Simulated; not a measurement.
Two states of GdCdPd

```
Gd Pd Cd
1.0
     3.84793    6.73563   -0.02665
    -3.80591    6.71137   -0.03714
     0.00542   -0.01903    3.93567
Gd Pd Cd
3 3 3
Direct
  0.59612 0.40116 0.00770
  0.40004 0.00893 0.97881
  0.00265 0.59946 0.99309
  0.99832 0.00079 0.00276
  0.65424 0.66883 0.48528
  0.34258 0.32975 0.50215
  0.25569 0.74459 0.48875
  0.75209 0.99507 0.49415
  0.00186 0.25577 0.50679
```

The numbers come from plane-wave PAW DFT: r2SCAN, with U = 7.93 eV and J = 0.88 eV on Gd f (atomic projectors), 500 eV, 3×3×5 Γ-centred k points, fermi-dirac occupations (width 0.1 eV). Nothing was relaxed.

State A: Gd1 up, Gd2 down, Gd3 up (collinear spin). State B: Gd1 up, Gd2 up, Gd3 up (collinear spin).

Task: Compare the two self-consistent states.

Result: State B is lower by 14.1 meV an atom at zero smearing; in free energy at this smearing B lies -11.7 meV an atom from A.

| state | free energy (meV/atom) | largest moment in a small sphere (μB) | net moment (μB/cell) | gap on mesh (eV) | pressure (GPa) | largest force (eV/Å) |
| --- | --- | --- | --- | --- | --- | --- |
| A | 11.7 | 7.24 | 8.01 | metal | -1.3 | 0.40 |
| B | 0.0 | 7.27 | 23.35 | metal | -1.3 | 0.41 |

Origin: a strained cell with displaced atoms, so it need not be a known compound. Caveats: the k mesh is coarse if the cell is a metal.

Cost: of two timed runs behind this (inputs of 9 atoms), the shorter needed 4.4 min of wall time and the longer 5.3 min, on 4 threads (processor not recorded). The program was a development build.
